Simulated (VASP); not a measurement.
# TiAl₃: self-consistent run

TiAl₃, P4mm (no. 99), 4 atoms in the cell. PBEsol; PAW potentials Ti_sv, Al (PBE set).

The cell is changed on purpose: last atom moved by 0.04 Å along z, cell strained by +1.5% along z.

What the run is for: energy.

## Input

INCAR:
```
ADDGRID = False ; ALGO = Normal
EDIFF = 1E-8 ; ENCUT = 720
GGA = PS ; GGA_COMPAT = False
ISIF = 2 ; ISMEAR = 1
LASPH = True ; LCHARG = False
LREAL = False ; LWAVE = False
NBANDS = 35 ; NELM = 120
PREC = Accurate ; SIGMA = 0.05
```

KPOINTS:
```
Automatic mesh
0
Gamma
  13 13 13
  0 0 0
```

POSCAR:
```
TiAl3
1.0
    3.9556712500      0.0000000000      0.0000000000
    0.0000000000      3.9556712500      0.0000000000
    0.0000000000      0.0000000000      4.0150063187
Ti Al
1 3
Direct
    0.0000000000      0.0000000000      0.0000000000
    0.0000000000      0.5000000000      0.5000000000
    0.5000000000      0.0000000000      0.5000000000
    0.5000000000      0.5000000000      0.0101120600
```

Commands:
```
cat potpaw_PBE.64/Ti_sv/POTCAR potpaw_PBE.64/Al/POTCAR > POTCAR
mpirun -np 1 vasp_std > vasp.out
```

## Result

- Pressure (GPa): -2.00
- Gap on the mesh (eV): 0.000
- Fermi level (eV): 8.878

The largest force is 0.256 eV/A.

VASP 6.6.1 took 585 s on 1 core (Intel Xeon Platinum 8259CL @ 2.50GHz (Skylake/Cascade Lake)), a shared host.
